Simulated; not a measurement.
ZnCdTe2 as one 4-atom ordering (P-4m2) on the zincblende lattice (r2SCAN geometry), in the program:

```cif
data_structure
_symmetry_space_group_name_H-M 'P-4m2'
_symmetry_Int_Tables_number 115
_cell_length_a 4.4640
_cell_length_b 4.4640
_cell_length_c 6.3820
_cell_angle_alpha 90.000
_cell_angle_beta 90.000
_cell_angle_gamma 90.000
_cell_volume 127.18
loop_
_atom_site_label
_atom_site_type_symbol
_atom_site_symmetry_multiplicity
_atom_site_Wyckoff_symbol
_atom_site_fract_x
_atom_site_fract_y
_atom_site_fract_z
_atom_site_occupancy
Zn1 Zn 1 a 0.00000 0.00000 0.00000 1
Te1 Te 2 g 0.00000 0.50000 0.22976 1
Cd1 Cd 1 c 0.50000 0.50000 0.50000 1
```

G0W0@PBE with 478 empty bands, a screening cutoff of 140 eV and a 4×4×2 mesh (PAW, contour deformation) gives 1.493 eV over the mesh points, from a PBE gap of 0.821 eV; it sums over 510 bands with 489 plane waves in the screening and a wave cutoff of 420 eV. No extrapolation in bands, cutoff or mesh was made for G0W0. Spin-unpolarised throughout. Whether this structure exists isn't addressed.

Q: Estimate the gap with starting point HSE06.

A: 2.058 eV (+0.565 eV), from a Kohn-Sham gap of 1.758 eV.

Q: Estimate the gap with empty bands 878, screening cutoff 210 eV.

A: 1.467 eV (-0.026 eV), from a Kohn-Sham gap of 0.821 eV.

Q: Estimate the gap with empty bands 206, screening cutoff 80 eV.

A: 1.541 eV (+0.048 eV), from a Kohn-Sham gap of 0.821 eV.

No spin-orbit coupling is included; it can move band edges with weight on the heavy atoms by tenths of an eV.

With a shallow d shell on the cation, G0W0 converges slowly in bands and cutoff, so these values are in doubt.

Timing: 4 timed runs behind this (inputs of 4 atoms) took 65 s to 30 min of wall time each, on 2 threads of Arm Neoverse V2. Launch command: `dft run input.yaml --threads 2 --pin off --max-ram 3686MiB --backend cpu --events-out ev --progress --plain --runs-dir out`. The hosts were shared with other jobs. The program was a development build.
